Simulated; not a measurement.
The cell below belongs to a search over invented structures; it isn't taken from experiment.

Input and command of a plane-wave DFT calculation:

```yaml
crystal:
  lattice:
    - [2.7440051216, 0.0, 0.0]
    - [0.0, 4.3686059065, 0.0]
    - [0.0, 0.0, 23.8]
  atoms:
    - { symbol: Ti, position: [0.5, 0.5, 0.2941176471], spin: 0.46 }
    - { symbol: Pt, position: [0.0, 0.0, 0.2941176471] }
  periodic: [true, true, false]
basis:
  ecutwfc: 420
kpoints:
  mp_grid: { grid: [20, 12, 1] }
hamiltonian:
  xc: pbe
scf:
  occupations: { method: gaussian, width: 0.1 }
output:
  forces: true
  stress: true
  eigenvalues: true
  populations: true
  write_density: true
  write_potential: true
  elf: true
  volumetric_format: npy
magnetization:
  spin_polarized: true
relax:
  adjacent_minimum: "off"
  f_tol: 0.01
  max_steps: 80
  cell: { stress_2d_tol: 0.02 }
```

```bash
dft run input.yaml --threads 1 --pin off --max-ram 2560MiB --backend cpu --events-out ev --progress --plain --runs-dir out
```

Processor: Intel(R) Xeon(R) Platinum 8488C (Sapphire Rapids), 1 thread, on a host shared with other jobs.

Problem. Estimate time, memory and problem size.

Solution. About 11 min, peak memory 1 GiB. It solves 20 bands at 77 k points (after reduction by symmetry) with about 5565 plane waves (on the last cell), in 126 SCF iterations over 9 ionic steps.
